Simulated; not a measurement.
All numbers below come from DFT PBE, scalar-relativistic, plane waves, PAW. All cells share a 420 eV cutoff and Γ-centred k meshes spaced at most about 0.3 Å⁻¹ (about 0.25 or finer for metals, 2π included). No spin polarisation.

Temperature and zero-point effects are left out.

Compare these two cells of Y3TaF2, each relaxed at this level.

1.

Space group P-4m2 (No. 115). a = 4.023 Å, b = 4.023 Å, c = 8.360 Å, α = 90.00°, β = 90.00°, γ = 90.00°
```
atom  site  symmetry       x       y       z
   Y    2g      2mm.  0.5000  0.0000  0.8271
   Y    1c      -4m2  0.5000  0.5000  0.5000
  Ta    1d      -4m2  0.0000  0.0000  0.5000
   F    1a      -4m2  0.0000  0.0000  0.0000
   F    1b      -4m2  0.5000  0.5000  0.0000
```

2.

Space group P-62m (No. 189). a = 7.030 Å, b = 7.030 Å, c = 3.399 Å, α = 90.00°, β = 90.00°, γ = 120.00°
| atom | site | symmetry | x | y | z |
| --- | --- | --- | --- | --- | --- |
| Y | 3f | m2m | 0.3643 | 0.0000 | 0.0000 |
| Ta | 1b | -62m | 0.0000 | 0.0000 | 0.5000 |
| F | 2c | -6.. | 0.3333 | 0.6667 | 0.0000 |

Question: Which would you expect to be lower, and how large is the difference?

Answer: Cell 2 is lower, by 136 meV/atom. Cell 1 has space group P-4m2 (No. 115), 22.5 Å³/atom and no gap on its mesh; cell 2 has space group P-62m (No. 189), 24.2 Å³/atom and no gap. Counting F atoms around Ta and Y (those within 1.25 times the shortest such distance or 1.15 times the sum of covalent radii, 1.27 where that leaves under three; a plus sign parts nearer from farther groups; the shortest distance is added where it exceeds 1.18 times the sum of covalent radii; a slash parts the counts of unlike sites), cell 1 has Y 4/2+8 from 4.2 Å, Ta 2+8 from 4.2 Å and cell 2 has Y 2, Ta 12 from 4.4 Å. The lower one is the more open, so pressure narrows the difference. Both come from invented guesses.

Spin–orbit coupling, which can matter for Ta, is left out. Cells relaxed within their symmetry can be saddle points.
